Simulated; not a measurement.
Input

```yaml
crystal:
  lattice:
    - [0.0, 2.4397797328, 2.4397797328]
    - [2.4397797328, 0.0, 2.4397797328]
    - [2.4397797328, 2.4397797328, 0.0]
  atoms:
    - { symbol: Ce, position: [0.0, 0.0, 0.0] }
hamiltonian:
  xc: revpbe
  pseudopotentials:
    kind: paw
    paw:
      Ce: "pseudopotentials/Ce.paw"
basis:
  ecutwfc: 420
  fft_grid_basis: typed
kpoints:
  mp_grid: { grid: [15, 15, 15], shift: [0, 0, 0] }
magnetization:
  spin_polarized: false
scf:
  occupations: { method: fermi_dirac, width: 0.1 }
output:
  stress: true
```

Output

```
band count auto-derived: 16 (N_el = 12.0; filled up to band 6; 10 by the electrons, moments and atoms)
Engine: dft, x86_64-unknown-linux-gnu
Pseudopotentials: kind: paw
Pseudopotential: Ce, paw, valence charge 12, recommended cutoff 420 eV (normal) 
Functional definition: revPBE
  parameter kappa = 1.245
  parameter beta = 0.06672455060314922
  exchange = pbe_x(kappa = kappa, mu = beta*pi^2/3)
  correlation = pbe_c(beta = beta)
Crystal: 1 atoms, lattice volume = 29.046 Å³
Basis set: ecut = 420 eV, 537 PW (Γ)
Bands: 16, of which v1, the nominal top of the filled ones, is band 6 counted from 1 (5 counted from 0)
Symmetry: 48 space group operations
Space group: Fm-3m (ITA 225), of the structure as read, at distance tolerance 3.1e-5 Å
k-points: 120 of 3375
Non-local potential: Ce, projectors of the file, l = 0: 3, l = 1: 2, l = 2: 2, l = 3: 3
PAW form: soft (Blöchl's): semilocal exchange-correlation on the pseudo side does not see the compensation charge
PAW frozen core: Ce, regenerated for the run's functional, and the local potential with it (the file was generated under x = pbe(κ = 0.804, μ = 0.2195149727645171), c = pbe(β = 0.06672455060314922))
PAW one-centre angular grid: Ce, 590 points (default); XC on 64 Gauss nodes
Initial density: superposition of atomic densities (neutral atoms: chi_scale 0, normalization atom), corrected by the library's trained network
Initial wavefunctions: pseudopotential atomic-orbital guess
Functional: x = revpbe(κ = 1.245, μ = 0.2195149727645171), c = pbe(β = 0.06672455060314922)
SCF iter   1: F=—  HF=-6582.542289 eV  |F-HF|=—  |Δ(HF+E_count)|=         —  Δρ=6.63e-3  dr2=4.57e-3  ethr=1.77e-3  ⟨swp⟩=5.5  Hψ=10599  notcnv=0
SCF iter   2: F=—  HF=-6582.547016 eV  |F-HF|=—  |Δ(HF+E_count)|=   4.73e-3  Δρ=3.82e-3  dr2=1.46e-3  ethr=3.81e-5  ⟨swp⟩=1.1  Hψ=2915  notcnv=0
SCF iter   3: F=—  HF=-6582.549347 eV  |F-HF|=—  |Δ(HF+E_count)|=   2.33e-3  Δρ=2.71e-4  dr2=1.23e-5  ethr=1.22e-5  ⟨swp⟩=2.2  Hψ=2553  notcnv=0
SCF iter   4: F=—  HF=-6582.549353 eV  |F-HF|=—  |Δ(HF+E_count)|=   6.23e-6  Δρ=6.94e-5  dr2=6.21e-7  ethr=1.02e-7  ⟨swp⟩=2.3  Hψ=2810  notcnv=0
SCF iter   5: F=—  HF=-6582.549354 eV  |F-HF|=—  |Δ(HF+E_count)|=   3.55e-7  Δρ=2.03e-5  dr2=1.15e-7  ethr=5.18e-9  ⟨swp⟩=2.4  Hψ=2596  notcnv=0
SCF iter   6: F=-6582.549354 eV  HF=-6582.549354 eV  |F-HF|=2.30e-9  |Δ(HF+E_count)|=   1.40e-8  Δρ=3.24e-6  dr2=2.61e-9  ethr=8.33e-10  ⟨swp⟩=4.3  Hψ=4784  notcnv=0
SCF 1 converged in 6 iterations: F = -6582.549354 eV  dr2 = 2.61e-9
SCF converged after 6 iterations
Free energy (F): -6582.549354 eV
Harris-Foulkes:  -6582.549354 eV  (|F-HF|=2.30e-9)
Internal energy: -6582.432365 eV  (E = F + TS)
E sigma→0 (E₀):  -6582.490859 eV
Entropy (-TS):   -0.116989 eV (-116.989 meV/atom)
Fermi energy:    14.826049 eV
--- Per-component energies (eV) ---
  E_band       = 2.710226
  E_kinetic    = 371.967243
  E_local      = -343.954971  (includes V_loc(G=0)·N_el)
  E_nonlocal   = -41.542006
  E_hartree    = 114.221149
  E_xc         = -223.636626
  E_vxc        = -248.124223  (∫ρ·V_xc dr)
  E_paw        = -5485.276833  (= ΣΔE_a)
  E_vpaw       = 35.922684  (= ΣTr[D̂ρ^β])
  E_aug_tail   = 0.000000  (compensation charges beyond the density's cutoff)
  E_ewald      = -974.159245
  E_core_change = -0.051075  (= ΣΔE_core)
  E_smearing   = -0.116989  (= −TS)
  E_closure    = 0.000000  (closes the sum)
  Σ components = -6582.549354   (vs F -6582.549354, Δ=0.00e0)
--- Stress (GPa, compression-positive) ---
       -1.147753      -0.000000      -0.000000
        0.000000      -1.147753       0.000000
        0.000000       0.000000      -1.147753
  P = ⅓ Tr σ = -1.1478 GPa (-11.478 kbar)
```

The f occupation was not exhaustively searched.

Cost: the revPBE equation of state behind this took 1.1 s of wall time on 4 threads (processor not recorded). The program was a development build.
